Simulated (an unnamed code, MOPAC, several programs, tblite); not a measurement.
What each method gives for LaSb (honeycomb monolayer)

A free-standing honeycomb monolayer of LaSb, relaxed with r2SCAN in the unnamed code, was computed with several methods. In-plane lattice: a = 5.307 Å, b = 5.307 Å, γ = 120.0°; thickness between the outer nuclei 0.00 Å. La is surrounded by 3 Sb at 3.06 Å; Sb is surrounded by 3 La at 3.06 Å. No spin polarisation and no zero-point or thermal motion; the cell was built from a prototype and may be hypothetical.

```cif
data_structure
_symmetry_space_group_name_H-M 'P 1'
_symmetry_Int_Tables_number 1
_cell_length_a 5.3068
_cell_length_b 5.3068
_cell_length_c 24.6000
_cell_angle_alpha 90.000
_cell_angle_beta 90.000
_cell_angle_gamma 120.000
_cell_volume 599.96
loop_
_atom_site_label
_atom_site_type_symbol
_atom_site_fract_x
_atom_site_fract_y
_atom_site_fract_z
_atom_site_occupancy
La1 La 0.33333 0.66667 0.33333 1
Sb1 Sb 0.66667 0.33333 0.33333 1
```
Periodic in the plane only; c spans the vacuum.

Gaps and times are for a single point on this cell. Times are rough, from shared hosts (Arm Neoverse V2), and each method has its own mesh and cell size. A dagger marks a closed or tiny gap in a crystal that DFT finds insulating: a failure of the method or a wrong SCF state. PM7 (MOPAC) and PM6 (MOPAC): levels, charges or heat of formation failed a check of plausibility, so no values are given. PM6 (MOPAC), PM7 (MOPAC), GFN1-xTB (tblite), GFN2-xTB (tblite) treat a cluster of cells at its zone centre, which samples few k points: where these miss a band edge, the gap comes out too large for that reason alone. Gaps from k meshes are read at a limited set of points (mesh, symmetry points, PBE's band edges), so each method's own least gap may be somewhat smaller. xTB and the PM methods were fitted mostly to molecules, and can miss a solid's gap by electronvolts. d marks a direct gap, i an indirect one (no mark: not told apart), a dash a value that wasn't computed or didn't pass its checks.

```
                              method              kind  gap (eV)  atoms computed  processor time
                   GFN1-xTB (tblite)     tight binding     0.00†               8
                   GFN2-xTB (tblite)     tight binding      5.20               8
                         PM7 (MOPAC)    semi-empirical         –               8
light PBE (260 eV and a coarse mesh)  light plane-wave    1.41 i               2           2.8 s
                         PM6 (MOPAC)    semi-empirical         –               8
                                 PBE         semilocal    1.41 i               2           9.1 s
                              r2SCAN         semilocal    1.80 d               2            25 s
```

Against r2SCAN (1.80 eV) and with closed or daggered gaps left aside, the nearest gap at the points sampled is that of light PBE (260 eV and a coarse mesh) (-0.39 eV) and the farthest that of GFN2-xTB (tblite) (+3.40 eV). r2SCAN is only a yardstick of convenience: semilocal gaps usually lie below measured ones, which GLLB-SC and hybrids aim to mend.

Runs without a result: GLLB-SC (GPAW) (single point), PBE/single zeta (GPAW) (single point).

No spin-orbit coupling is included; it can move band edges with weight on the heavy atoms by tenths of an eV.
